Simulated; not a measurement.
# Equation of state of silver, dhcp (4H)

Theory: DFT, revPBE, plane waves (420 eV) with PAW, scalar-relativistic. (PAW data from PBE, frozen cores regenerated.)

The cell is scaled uniformly from the relaxed one, with fractional coordinates and shape fixed. Energies are extrapolated to zero smearing, pressures are those at the given smearing. Magnetic state: spin not included.

```tsv
V (Å³/atom)	E − E₀ (meV/atom)	P (GPa)
16.224	89.2	14.75
16.961	36.3	8.52
17.699	8.6	3.77
18.436	0.0	0.14
19.174	6.0	-2.61
19.911	23.1	-4.70
20.649	48.5	-6.27
```

Fit a third-order Birch-Murnaghan equation.

V₀ = 18.47 Å³/atom, B₀ = 78 GPa, B₀′ = 5.8.

Cost: 7 timed runs behind this (revPBE equation of state; inputs of 4 atoms) took 2.3 to 3.6 s of wall time each (median 3.2 s), on 2 threads (processor not recorded). The program was a development build.
